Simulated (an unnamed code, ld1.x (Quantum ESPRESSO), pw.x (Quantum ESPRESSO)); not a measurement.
B: does the TM potential hold in the solid?

```
Element                 : B (Z = 5)
Generator               : ld1.x (Quantum ESPRESSO) 7.5
Type                    : norm-conserving Troullier–Martins (Kleinman–Bylander form)
Functional              : PBE
Relativity              : scalar-relativistic
Frozen core             : [He]
Valence charge          : 3
Reference configuration : 2s2 2p1
Partial waves           : 2p (bound): rc 3.85 bohr; 3d channel at -0.15 Ry: rc 4.15 bohr; 2s (bound): rc 1.65 bohr
Local potential         : the s channel
Core correction         : Bessel-smoothed model core inside 0.95 bohr
```

Atomic tests: cutoffs needed: 18 Ry and 45 Ry (the cutoffs (Ry, on a coarse ladder) from which the occupation-weighted sum of valence levels, in a spherical-Bessel basis at the reference potential, stays within 10 and 1 mRy of its value at 400 Ry); ghost test: no extra level below or beside the all-electron valence levels (p, d, s, f tested) (spherical-Bessel basis up to 400 Ry, 20 bohr box); configuration tests: 1 of 7 tests not solved or not reliable.

Crystal test: sc B in pw.x 7.5, no spin, 17³ k-points, Fermi–Dirac smearing 0.01 Ry, cutoffs 55/220 Ry. The reference is all-electron LAPW (unnamed code) with the same functional, mesh and smearing; V0 and B0 come from Birch–Murnaghan fits to the pressures at five volumes. Errors are pseudo minus all-electron; Δ is the rms difference of the E(V) curves that follow from these fits, minima aligned, over ±6 % about the mean V0. Mesh and smearing are coarse, so the numbers serve the comparison and aren't converged zero-temperature values; the lattice is a test structure that the element need not adopt.

All-electron: a0 = 1.886 Å (V0 = 6.71 Å³/atom), B0 = 233.9 GPa.

Question: How far does the potential miss the all-electron equation of state?

Answer: mean pressure error (GPa): -97.96. The pressure does not cross zero within the volumes sampled, so no fit is given. The largest radius (4.15 bohr) exceeds half the bond length (1.78 bohr), so the spheres overlap, which is one possible source of error among others. This is a poor potential for the solid. The pseudo pressure rises with volume over the whole range, a mechanical instability. Atomic configuration tests: 1 of 7 tests not solved or not reliable.

```json
{"V (Å³/atom)": "6.385", "P all-electron (GPa)": "12.58", "P pseudo (GPa)": "-99.71"}
{"V (Å³/atom)": "6.553", "P all-electron (GPa)": "5.67", "P pseudo (GPa)": "-98.85"}
{"V (Å³/atom)": "6.721", "P all-electron (GPa)": "-0.49", "P pseudo (GPa)": "-97.87"}
{"V (Å³/atom)": "6.889", "P all-electron (GPa)": "-5.97", "P pseudo (GPa)": "-96.79"}
{"V (Å³/atom)": "7.057", "P all-electron (GPa)": "-10.85", "P pseudo (GPa)": "-95.62"}
```

Question: At the middle volume, how do free energy and pressure move when the wave cutoff is lowered (ecutrho kept at four times it)?

Answer:

```json
{"cutoff (Ry)": "25", "shift of F (meV/atom)": "+25.3", "shift of P (GPa)": "+0.21"}
{"cutoff (Ry)": "33", "shift of F (meV/atom)": "+21.1", "shift of P (GPa)": "-0.39"}
{"cutoff (Ry)": "44", "shift of F (meV/atom)": "+6.2", "shift of P (GPa)": "-0.63"}
```

The run at the middle volume (165 k-points, 6 iterations) took about 4.4 s on one core of a shared host (Intel(R) Xeon(R) Platinum 8488C, 192 threads, 744 GiB, load 115).
